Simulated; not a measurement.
**TaF₄: competing structures**

Level of theory: DFT PBE, scalar-relativistic, plane waves, PAW. All cells share a 420 eV cutoff and Γ-centred k meshes spaced at most about 0.3 Å⁻¹ (about 0.25 or finer for metals, 2π included). Spin is collinear in cells that carry moments; the others ran without spin or lost their moments.

Energies over the elements count from the elements' standard structures at the same level (F₂ as a molecule), with no fitted energy shifts.

These are static total energies at zero pressure. Larger cells and other orderings weren't all tried, so the list isn't exhaustive. The k mesh leaves some 4 meV/atom of noise in the energy of each metallic cell. No dispersion correction is applied, so the spacing and binding between layers, chains or molecules are poorly described (Pbam, I4/mmm, P4/mcc, P4/mmm), and this can change margins and order among such cells. Spin–orbit coupling, which can matter for Ta, is left out. In I4/mmm, Im-3m, F-43m an odd number of electrons in the primitive cell allows no gap without spin; a larger cell or a magnetic state could open one. A magnetic state wasn't ruled out in cells without spin, among them I4/mmm, Im-3m, F-43m. The magnetic state reached may not be the lowest.

Invented guesses were relaxed alike, and ends that match in structure, energy and magnetic state were merged. ΔE counts from the first row. Coordination counts F atoms around Ta (those within 1.25 times the shortest such distance or 1.15 times the sum of covalent radii; a plus sign parts nearer from farther groups). The ends were matched against large subsets of the Crystallography Open Database and the Materials Project, so a missing match doesn't prove that a structure is unreported.

```csv
#,reached from,type and space group,atoms,Å³/atom,coordination,ΔE (meV/atom),gap on mesh (eV),moments,in databases
1,VF4 type (Pbam),Pbam (No. 55),10,17.3,Ta 2+4,0,0.00,none,no match
2,SnF4 type (I4/mmm),I4/mmm (No. 139),5,15.4,Ta 2+4,8,0.00,none,no match
3,"NbTe4 type (P4cc), changed on relaxing",P4/mcc (No. 124),10,19.1,Ta 8,61,0.00,none,no match
4,ordered vacancies on the cation sites of fluorite,P4/mmm (No. 123),5,15.6,Ta 8,103,0.00,"parallel, 0.5 μB",no match
5,random cell,Im-3m (No. 229),5,11.3,Ta 8,145,0.00,none,no match
6,random cell,F-43m (No. 216),5,11.2,Ta 12,2156,0.00,none,no match
```

The lowest: Space group Pbam (No. 55), orthorhombic, a = 5.601 Å, b = 10.796 Å, c = 2.858 Å. Ta has 2 F at 1.88 Å, 4 F at 2.10 Å and 2 Ta at 2.86 Å; F on its first site has 1 Ta at 1.88 Å; F on its second site has 2 Ta at 2.10 Å. Its energy over the elements is −2.91 eV/atom. A negative formation energy is needed for stability but isn't enough: competing phases decide. An observed structure of this formula, if there is one, may be missing.

```cif
data_structure
_symmetry_space_group_name_H-M 'P 1'
_symmetry_Int_Tables_number 1
_cell_length_a 5.6014
_cell_length_b 10.7965
_cell_length_c 2.8576
_cell_angle_alpha 90.000
_cell_angle_beta 90.000
_cell_angle_gamma 90.000
_cell_volume 172.82
loop_
_atom_site_label
_atom_site_type_symbol
_atom_site_fract_x
_atom_site_fract_y
_atom_site_fract_z
_atom_site_occupancy
Ta1 Ta 0.00000 0.00000 0.00000 1
Ta2 Ta 0.50000 0.50000 0.00000 1
F1 F 0.77595 0.40141 0.00000 1
F2 F 0.27595 0.09859 0.00000 1
F3 F 0.65557 0.61729 0.50000 1
F4 F 0.84443 0.11729 0.50000 1
F5 F 0.15557 0.88271 0.50000 1
F6 F 0.34443 0.38271 0.50000 1
F7 F 0.72405 0.90141 0.00000 1
F8 F 0.22405 0.59859 0.00000 1
```

The second: Space group I4/mmm (No. 139), tetragonal, a = 4.120 Å, c = 9.070 Å. Ta is surrounded by 2 F at 1.89 Å and 4 F at 2.06 Å; F on a site of symmetry 4mm has 1 Ta at 1.89 Å; F on a site of symmetry mmm is surrounded by 2 Ta at 2.06 Å. Counting F atoms around Ta, the first and the second both have Ta 2+4. Shaken at random and relaxed again, row 4 came back. Cells without such a test can be saddle points.

```xyz
5
Lattice="-2.0601 2.0601 4.5351 2.0601 -2.0601 4.5351 2.0601 2.0601 -4.5351" Properties=species:S:1:pos:R:3 pbc="T T T"
Ta    0.0000    0.0000    0.0000
F     0.0000    0.0000    7.1842
F     0.0000    2.0601    0.0000
F     2.0601    0.0000    0.0000
F     0.0000    0.0000    1.8859
```

Some candidate types were left out of the draw beforehand, so a known form may be missing.

The two lowest structures join TaF₆ octahedra in different ways, through shared edges in the Pbam chains and shared corners in the I4/mmm layers, yet the 8 meV/atom between them is too little to settle which is preferred. Both keep two short terminal Ta–F bonds, whereas the cells with eight or twelve F around Ta all lie higher. This probably reflects the loss of strong terminal bonds and the closer crowding of fluoride ions around a small Ta(IV) centre.

Ta(IV) has one d electron. In the chains the Ta–Ta distance of 2.86 Å is short enough for direct d–d overlap, which probably offsets the cation repulsion across shared edges; in the layers, linear fluoride bridges keep the metals apart. The zero gap of the Pbam cell doesn't establish that such chains are metallic. Its repeat along c holds only one Ta per chain, which forces equal spacings and excludes the metal–metal pairing familiar from related d¹ tetrahalides. A cell doubled along c could dimerise, lowering the energy and opening a gap.
